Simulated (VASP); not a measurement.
# CuCl: screened Coulomb integrals of an active space by constrained RPA, by bond length

CuCl, molecule in box, 2 atoms in the cell. PBE, constrained RPA for the effective Coulomb interaction; PAW potentials Cl_GW, Cu_GW (PBE set).

Room added around the molecule (Å): 8; Bond length: 2.699 Å, 1.30 times the bond of the free molecule (measured, or relaxed with PBE0-D4); Target states: HOMO-1 to LUMO; Empty bands asked for: 250; Cutoff of the response function (eV): 80.

## Input

INCAR.step1:
```
SYSTEM = CuCl
ENCUT = 420
PREC = Accurate
ISMEAR = -1
SIGMA = 0.02
LASPH = .TRUE.
EDIFF = 1E-7
GGA = PE
ALGO = Normal
NELM = 150
LWAVE = .TRUE.
LCHARG = .FALSE.
```

INCAR.step2, as INCAR.step1 but for:
```
- NELM = 150
+ NELM = 40
+ NELMIN = 12
+ NBANDS = 259
+ LOPTICS = .TRUE.
```

INCAR.step3:
```
SYSTEM = CuCl
ENCUT = 420
PREC = Accurate
ISMEAR = -1
SIGMA = 0.02
LASPH = .TRUE.
GGA = PE
ALGO = CRPA
NBANDS = 260
ENCUTGW = 80
PRECFOCK = Fast
LOCALIZED_BASIS = BLOCH
LWAVE = .FALSE.
LCHARG = .FALSE.
NCRPA_BANDS = 8 9 10
NTARGET_STATES = 8 9 10
```

KPOINTS:
```
k-points
0
Gamma
  1 1 1
```

POSCAR:
```
CuCl
1.0
   10.3000000000      0.0000000000      0.0000000000
    0.0000000000      8.8200000000      0.0000000000
    0.0000000000      0.0000000000      9.1600000000
Cl Cu
1 1
Direct
    0.6115160200      0.4535566900      0.5630698700
    0.3884839800      0.5464433100      0.4369301300
```

Commands (each step's output is kept before the next begins):
```
cat potpaw_PBE.64/Cl_GW/POTCAR potpaw_PBE.64/Cu_GW/POTCAR > POTCAR
cp INCAR.step1 INCAR
mpirun -np 4 vasp_std > vasp.out
cp INCAR.step2 INCAR
mpirun -np 4 vasp_std > vasp.out
cp INCAR.step3 INCAR
mpirun -np 4 vasp_std > vasp.out
```

## Result

- Screened Coulomb integral, mean over all pairs of target states (eV): 6.97
- Bare Coulomb integral, mean over all pairs (eV): 9.18

Target levels:

| Band | Energy (eV) | Occupation |
|---|---|---|
| 8 | -5.84 | 1.00 |
| 9 | -5.84 | 1.00 |
| 10 | -4.57 | 0.00 |

Screened density-density integrals (eV):

| Band | 8 | 9 | 10 |
|---|---|---|---|
| 8 | 8.06 | 7.25 | 6.29 |
| 9 | 7.25 | 8.07 | 6.29 |
| 10 | 6.29 | 6.29 | 6.97 |

Screened exchange integrals (eV):

| Band | 8 | 9 | 10 |
|---|---|---|---|
| 8 | 8.06 | 0.41 | 0.16 |
| 9 | 0.41 | 8.07 | 0.16 |
| 10 | 0.16 | 0.16 | 6.97 |

Bare density-density integrals (eV):

| Band | 8 | 9 | 10 |
|---|---|---|---|
| 8 | 11.64 | 10.68 | 7.41 |
| 9 | 10.68 | 11.66 | 7.39 |
| 10 | 7.41 | 7.39 | 8.36 |

Limits: bands 8 and 9 have equal energies, and equal levels are mixed arbitrarily, so single integrals with them aren't fixed.

VASP 6.6.1 took 140 s on 4 cores (AMD EPYC 7R43 (Zen 3)), a shared host.
